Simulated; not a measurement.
The computed numbers are results of PBE, scalar-relativistic (collinear spin) in a plane-wave PAW code at 420 eV, Γ-centred 10×10×6 mesh, 0.05 eV Gaussian smearing; PAW files: the program's generated set soft_2.

A crystal of composition XS, relaxed at this level of theory, gives this pattern between 10° and 80°.

Cu Kα1 powder pattern (kinematic, no thermal factors).
2θ (°) (relative intensity): 24.94 (20), 25.16 (78), 28.13 (6), 35.72 (100), 44.32 (32), 45.95 (1), 51.17 (7), 51.52 (18), 51.64 (11), 57.85 (16), 58.17 (24), 69.97 (16), 70.36 (9), 75.66 (7), 75.94 (22)

Question: Which lattice and cell does the pattern come from?

Answer: Hexagonal, space group P6_3/mmc (No. 194), a = 4.085 Å, b = 4.085 Å, c = 7.135 Å, α = 90.00°, β = 90.00°, γ = 120.00°. The line positions fix the lattice at most, not the space group, and lines under 1 % of the strongest aren't listed; this is the group of the computed cell.

The calculation on XS, where X is one element, gave:

```
Band gap                                              : zero (metallic)
Density of states at the Fermi level                  : about 0.3 states/(eV·atom)
Magnetic state                                        : ferromagnetic
Site spin moments                                     : X 6.77; S -0.06 μB
Spin moment of the cell                               : 14.00 μB
Bader charges                                         : X 1.40; S -1.40 e
f electrons (orthogonalised atomic orbitals)          : X 6.86
Formation energy from the elements (0 K, uncorrected) : -2.06 eV/atom
Bulk modulus (Birch–Murnaghan)                        : 50 GPa
Pressure derivative B0′                               : 4.7
```

Sites: X on 2a, S on 2c.

Question: Which element is X?
A. Tb
B. Eu
C. Gd
D. Sm

Answer: B. X is Eu, so the compound is EuS.

This is a trial structure: such lanthanide and actinide compounds mostly take the rock-salt structure.

Semilocal functionals without a Hubbard U often give a metal, as here, for f-electron compounds that are insulators. For elements this heavy, spin–orbit coupling would shift levels and gaps; it isn't included here. The run wasn't fully tested for a lower electronic state. Site moments are of spin, integrated over atomic spheres.

Time and hardware: 8 of the runs behind this (inputs of 4 atoms) needed 29 to 60 s of wall time each (median 45 s), on 2 threads of Arm Neoverse V2. Launch command: `dft run input.yaml --threads 2 --pin off --max-ram 2662MiB --backend cpu --events-out ev --progress --plain --runs-dir out`. The hosts were shared, and the program was a development build.
